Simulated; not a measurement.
Level of theory: DFT PBE, scalar-relativistic, plane waves, PAW. Settings: cutoff 420 eV, Γ-centred meshes spaced at most about 0.3 Å⁻¹ (2π included), Gaussian smearing. No spin polarisation.

All energies are static (0 K, no zero-point motion).

Two forms of AlB₅As₆ were relaxed alike.

1.

```
CELL_PARAMETERS angstrom
5.54447 -2.48985 0.00000
5.54447 2.48985 0.00000
-2.20733 0.00000 6.68161
ATOMIC_POSITIONS crystal
Al 0.99559 0.00441 0.00000
B 0.00750 0.99250 0.50000
B 0.32995 0.32936 0.65643
B 0.66535 0.66907 0.82548
B 0.33093 0.33465 0.17452
B 0.67064 0.67005 0.34357
As 0.27817 0.72715 0.27128
As 0.27285 0.72183 0.72872
As 0.53501 0.09872 0.90554
As 0.90128 0.46499 0.09446
As 0.58795 0.07523 0.41927
As 0.92477 0.41205 0.58073
```

2.

```
CELL_PARAMETERS angstrom
3.48372 0.00000 0.00000
0.00000 3.48372 0.00000
0.00000 0.00000 15.13745
ATOMIC_POSITIONS crystal
Al 0.00000 0.00000 0.00000
B 0.00000 0.00000 0.65704
B 0.50000 0.50000 0.81412
B 0.50000 0.50000 0.18588
B 0.00000 0.00000 0.34297
B 0.50000 0.50000 0.50000
As 0.50000 0.00000 0.73555
As 0.00000 0.50000 0.89179
As 0.50000 0.00000 0.10821
As 0.00000 0.50000 0.26445
As 0.50000 0.00000 0.42150
As 0.00000 0.50000 0.57850
```

Question: Which would you expect to be lower, and how large is the difference?

Answer: Cell 2 is lower, by 17 meV/atom. Cell 1 has Al and B ordered on zinc blende sites, space group C2 (No. 5), 15.4 Å³/atom and a gap of 1.01 eV on its mesh; cell 2 has Al and B ordered on zinc blende sites, space group P-4m2 (No. 115), 15.3 Å³/atom and a gap of 0.55 eV. In cell 1, Al is surrounded by 4 As at 2.36–2.37 Å; around B on a site of symmetry 2 lie 4 As at 2.10–2.17 Å; As on its first site has 3 B at 2.09–2.11 Å and 1 Al at 2.36 Å; 4 more sites not described. In cell 2, Al is surrounded by 4 As at 2.39 Å; around B on a site of symmetry 2mm lie 4 As at 2.11 Å; around As on its first site lie 4 B at 2.11 Å; 4 more sites not described. Both come from invented guesses.

Kohn–Sham gaps at this level usually fall short of measured ones. Cells relaxed within their symmetry can be saddle points.
